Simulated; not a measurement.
Structure search for BiSbTe2S

These are results of an electronic-structure code, DFT PBE, scalar-relativistic, plane waves, PAW, not measurements. Settings: cutoff 420 eV, Γ-centred meshes spaced at most about 0.3 Å⁻¹, and about 0.25 Å⁻¹ or finer for metals (2π included), Gaussian smearing. No spin polarisation.

Formation energies are uncorrected and refer to the elements' standard structures at the same level.

These are static total energies at zero pressure. The comparison covers the computed candidates alone. No dispersion correction is applied, so the spacing and binding between layers, chains or molecules are poorly described (P3m1), and this can change margins and order among such cells. Spin–orbit coupling, which can matter for Bi, Sb and Te, is left out. The zero gap of P-6m2 at 31.2 Å³/atom, P4/mmm at 32.8 Å³/atom, P-6m2 at 42.8 Å³/atom, P4/mmm at 35.5 Å³/atom may come from the functional, which often closes small gaps. The reference forms of S and Te are held partly by dispersion forces, which this level lacks.

Invented guesses were relaxed alike, and ends that match in structure were merged. ΔE counts from the first row. Coordination counts S or Te atoms around Bi and Sb (for each partner element, those within 1.25 times its shortest distance or 1.15 times the sum of covalent radii, where it is the nearest in units of that sum or under 1.3; a plus sign parts groups by distance over the sum of covalent radii; the shortest distance is added where it exceeds 1.18 times the sum of covalent radii). The ends were matched against large subsets of the Crystallography Open Database and the Materials Project, so a missing match doesn't prove that a structure is unreported.

```
#             reached from  type and space group  atoms  Å³/atom           coordination  ΔE (meV/atom)  gap on mesh (eV)  in databases
1     CeZnAgP2 type (P3m1)        P3m1 (No. 156)      5     30.6             Bi 3, Sb 3              0              0.07      no match
2              random cell       P-6m2 (No. 187)      5     31.2           Bi 3+3, Sb 3            118              0.00      no match
3  CsHgBrCl2 type (P4/mmm)      P4/mmm (No. 123)      5     32.8  Bi 8 from 3.8 Å, Sb 6            286              0.00      no match
4              random cell       P-6m2 (No. 187)      5     42.8             Bi 2, Sb 5            353              0.00      no match
5              random cell      P4/mmm (No. 123)      5     41.8  Bi 2, Sb 8 from 4.4 Å            462              0.00      no match
6   CsPbI2Br type (P4/mmm)      P4/mmm (No. 123)      5     35.5  Bi 6, Sb 8 from 3.9 Å            512              0.00      no match
```

The lowest: Space group P3m1 (No. 156), trigonal, a = 4.199 Å, c = 10.010 Å. Sb has 3 Te at 2.99 Å; Bi has 3 Te at 3.04 Å; Te on its first site has 3 Bi at 3.04 Å and 3 S at 3.05 Å; around Te on its second site lie 3 S at 2.95 Å and 3 Sb at 2.99 Å; S has 6 Te at 2.95–3.05 Å. Its energy over the elements is +0.068 eV/atom. It can't be a ground state, since the elements alone are lower. An observed structure of this formula, if there is one, may be missing.

Space group P3m1 (No. 156). a = 4.199 Å, b = 4.199 Å, c = 10.010 Å, α = 90.00°, β = 90.00°, γ = 120.00°
```json
{"atom": "Sb", "site": "1a", "symmetry": "3m.", "x": "0.0000", "y": "0.0000", "z": "0.3510"}
{"atom": "Bi", "site": "1c", "symmetry": "3m.", "x": "0.6667", "y": "0.3333", "z": "0.6399"}
{"atom": "Te", "site": "1a", "symmetry": "3m.", "x": "0.0000", "y": "0.0000", "z": "0.8234"}
{"atom": "Te", "site": "1c", "symmetry": "3m.", "x": "0.6667", "y": "0.3333", "z": "0.1769"}
{"atom": "S", "site": "1b", "symmetry": "3m.", "x": "0.3333", "y": "0.6667", "z": "0.0087"}
```

The second: Space group P-6m2 (No. 187), hexagonal, a = 5.379 Å, c = 6.230 Å. Around Sb lie 3 Te at 3.11 Å and 2 Bi at 3.12 Å; Bi is surrounded by 3 S at 3.11 Å, 3 Te at 3.11 Å and 2 Sb at 3.12 Å; Te on its first site has 3 Sb at 3.11 Å and 2 S at 3.12 Å; S is surrounded by 5 Te at 3.11–3.12 Å and 3 Bi at 3.11 Å; 1 more site not described. The shortest distance is 2.95 Å (Te–S) in the first and 3.11 Å (Bi–S, Bi–Te and Sb–Te) in the second. Cells relaxed within their symmetry can be saddle points. Some structure types and database cells were kept out of the candidates from the start, so a known form may be missing.
